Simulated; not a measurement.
## ZnSe$_{3}$ (P-42_1m) at 2 levels of theory

One geometry, relaxed with PBE; plane waves with PAW potentials, scalar-relativistic. No spin polarisation. Gaps are the least over mesh and band path; pressure is positive in compression.

```
Zn Se
1.0
     5.67911    0.00000    0.00000
     0.00000    5.67911    0.00000
     0.00000    0.00000    7.87846
Zn Se
2 6
Direct
  0.50000 0.50000 0.00000
  0.00000 0.00000 0.00000
  0.50000 0.00000 0.65162
  0.25165 0.24835 0.81713
  0.74835 0.75165 0.81713
  0.00000 0.50000 0.34838
  0.24835 0.74835 0.18287
  0.75165 0.25165 0.18287
```

```tsv
level	cutoff (eV)	k mesh	gap (eV)	pressure (GPa)
PBE	420	6×6×4	1.02	0.0
```

Q: What comes out on the same cell with r2SCAN?

A:
```json
{"level": "r2SCAN", "cutoff (eV)": "500", "k mesh": "6×6×4", "gap (eV)": "1.23", "pressure (GPa)": "-1.5"}
```

The cell holds layers, chains or molecules and no dispersion correction was added, so their binding is poorly described.

The cell was found from a proposed guess, not taken from experiment.

Wall time of the runs with 8 atoms in the input, where recorded: PBE cell relaxation (2 runs), 3.8 to 5.5 min each; PBE single point, 8.2 min; r2SCAN single point, 13 min. They ran on one thread of Arm Neoverse V1. This isn't a like-for-like benchmark. The hosts were shared, so the times are rough. The program was a development build.
